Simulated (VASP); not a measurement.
CsBr: single point with r2SCAN

The system is CsBr.

```
Cs Br
1.0
     0.03901    4.13077    4.13077
     4.13077    0.03901    4.13077
     4.13077    4.13077    0.03901
Cs Br
1 1
Direct
  0.00104 0.00104 0.00104
  0.24896 0.24896 0.24896
```

The cell was built by a generator and needn't be a form met in nature.

The cell isn't the ideal one: shear_111 strain +1.4%.

| Property | Result |
| --- | --- |
| Program | VASP 6.6.1 |
| Task | single point |
| Functional | r2SCAN |
| Potentials or basis | VASP PAW PBE potentials, release 64 (Cs_sv, Br) |
| Cutoff | 520 eV |
| k mesh | 6 × 6 × 6 |
| Occupations | gaussian, width 0.01 eV |
| Spin | no spin polarisation |

```yaml
Pressure: -0.1 GPa
Band_gap_on_the_k_mesh: 4.54 eV, indirect (least direct gap 4.71 eV)
```

Levels at points of the mesh, in eV from the valence-band top:
| k point | band 6 | band 7 | band 8 | band 9 | band 10 | band 11 |
| --- | --- | --- | --- | --- | --- | --- |
| (0.00, 0.00, 0.00) | -0.18 | -0.17 | -0.17 | 4.54 | 7.76 | 7.76 |
| (0.50, 0.00, 0.00) | -0.19 | -0.10 | -0.10 | 6.31 | 6.73 | 7.49 |
| (0.50, 0.50, 0.00) | -0.33 | 0.00 | 0.00 | 6.07 | 6.49 | 8.66 |
| (0.50, 0.50, 0.50) | -0.20 | -0.09 | -0.09 | 6.28 | 6.70 | 7.55 |

It took 2.5 min on 1 thread of Intel(R) Xeon(R) 6975P-C (Granite Rapids), with other jobs on the host, peak memory 0.39 GiB.

Caveat: the PAW data sets were made with another functional, which shifts forces and pressure a little; spin-orbit coupling is left out, which moves the levels of the heavy elements. A k mesh can miss the band edges.
